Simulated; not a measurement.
Ribbons are cut from the relaxed MoSe2 monolayer (P-3m1, bond 2.53 Å, gap on the mesh 0.00 eV); N counts dimer lines (armchair) or zigzag chains, and the edge energy is per length, the mean of both edges over the sheet.

All numbers below come from DFT PBEsol, scalar-relativistic, plane waves, PAW.

Cutoff 420 eV, Gaussian smearing of 0.05 eV, energies at zero smearing, symmetry of each start kept, no spin polarisation.

Task: Order these by edge energy, lowest first.
A. zigzag, N = 4
B. armchair, N = 6

Result: A (0.042 eV/Å), B (0.163 eV/Å).

```
          start atoms k mesh edge energy (eV/Å) period (Å) gap on the mesh (eV)
  zigzag, N = 4     12  1×1×28               0.042       3.146                     0
armchair, N = 6     18  1×1×10               0.163       5.662                  0.12
```

Gaps under about 0.2 eV rest on few k points and may close between them. Edges run without spin may have a lower magnetic state.

Cost: 2 runs of about 38 core-minutes in all, on Intel Xeon Platinum 8375C (Ice Lake) (shared hosts).